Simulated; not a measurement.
A crystal relaxed with r2SCAN in a PAW code has space group Imm2 (No. 44) and a = 3.212 Å, b = 9.715 Å, c = 4.579 Å.

```tsv
atom	site	x	y	z
Al	4d	0.5000	0.1704	0.5012
N	4d	0.0000	0.1832	0.2742
Xx	2a	0.0000	0.0000	0.0031
N	2b	0.5000	0.0000	0.6961
```

With r2SCAN the valence top lies at X and the conduction bottom at Γ, 2.19 eV higher; the smallest vertical gap, at Γ, is 2.26 eV. HSE06 gives an indirect gap of 2.92 eV, from X to Γ; the least direct gap is 2.99 eV at Γ. With PBE the valence top lies at X and the conduction bottom at Γ, 1.77 eV higher; the smallest vertical gap, at Γ, is 1.83 eV. Meshes: r2SCAN 10×10×10, HSE06 6×6×6, PBE 10×10×10.

Question: Which element is Xx?
A. B
B. Ga
C. Tl
D. In

Answer: D. Xx is In: Al₂InN₃, ordered on the zincblende lattice (Imm2) with 6 atoms a cell. Around Al lie 4 N at 1.88–1.92 Å; around N lie 3 Al at 1.89–1.92 Å and 1 In at 2.17 Å; around In lie 4 N at 2.13–2.17 Å; around N lie 2 Al at 1.88 Å and 2 In at 2.13 Å.

Note: simulated data, non-magnetic, for a generated structure that need not be the stable one.

Spin-orbit coupling is left out, which matters wherever the heavy atoms make up the band edges.

Timing: 6 timed runs behind this (inputs of 6 atoms) took 14 s to 3.6 min of wall time each (median 75 s), on 2 threads of AMD EPYC 7R13 (Zen 3), plus one NVIDIA H100 GPU for 2 of the runs. The hosts were shared, and the program was a development build.
